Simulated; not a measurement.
The elements of this relaxed trial crystal are hidden behind letters.

```
lattice vectors (Å)
   6.0569    0.0000    0.0000
  -3.0285    5.2455    0.0000
   0.0000    0.0000    3.0942
fractional positions
X 0.6667 0.3333 0.5000
X 0.3333 0.6667 0.5000
Z 0.0000 0.0000 0.5000
Q 0.0000 0.5000 0.0000
Q 0.5000 0.5000 0.0000
Q 0.5000 0.0000 0.0000
```

The calculation used DFT PBE, scalar-relativistic, plane waves, PAW. Cutoff 420 eV, Γ-centred 6×6×12 mesh (6-atom cell), Gaussian smearing of 0.10 eV, no spin polarisation.

* Space group: P6/mmm (No. 191)
* Conventional cell: a = 6.057 Å, c = 3.094 Å
* Volume per atom: 16.38 Å³
* Density: 4.17 g/cm³
* Energy over the elements: −1.69 eV/atom
* Gap on the 6×6×12 mesh of the 6-atom cell: 0 eV (a metal)

Energies are uncorrected and count from the elements' standard states at the same level.

Q: X is an s-block element of period 4, Z is a p-block element of period 5 and Q is a p-block element of period 2. Which elements are they?

A: X = Ca, Z = Sn, Q = O, so the formula is Ca2SnO3. Density times volume gives a mean mass of 4.17 × 16.38/1.6605 = 41.1 u per atom, and this set has 41.1 u. Around Ca lie 6 O at 2.33 Å, 2 Ca at 3.09 Å, 3 Sn at 3.50 Å and 3 Ca at 3.50 Å; Sn has 2 Sn at 3.09 Å, 12 O at 3.40 Å and 6 Ca at 3.50 Å; O is surrounded by 4 Ca at 2.33 Å, 6 O at 3.03–3.09 Å and 4 Sn at 3.40 Å. Other sets within the hints have nearly the same mass, so mass alone doesn't settle it; this one was computed.

Symmetry constrained the relaxation, so the result can be a saddle point. Another cell of Ca2SnO3 relaxed alike, in Cmmm, lies 0.40 eV/atom lower, so this cell isn't the stable form at this level.

Wall times with 6 atoms in the input, where recorded: PBE single point, 5.3 s; PBE cell relaxation (2 runs), 2.3 to 2.4 min each. They ran on one thread of Intel Xeon at 2.5 GHz (Skylake/Cascade Lake). Launch command: `dft run input.yaml --threads 1 --pin off --max-ram 2560MiB --backend cpu --events-out ev --progress --plain --runs-dir out`. Each time covers all that its run computed. The hosts were shared with other jobs. The program was a development build.
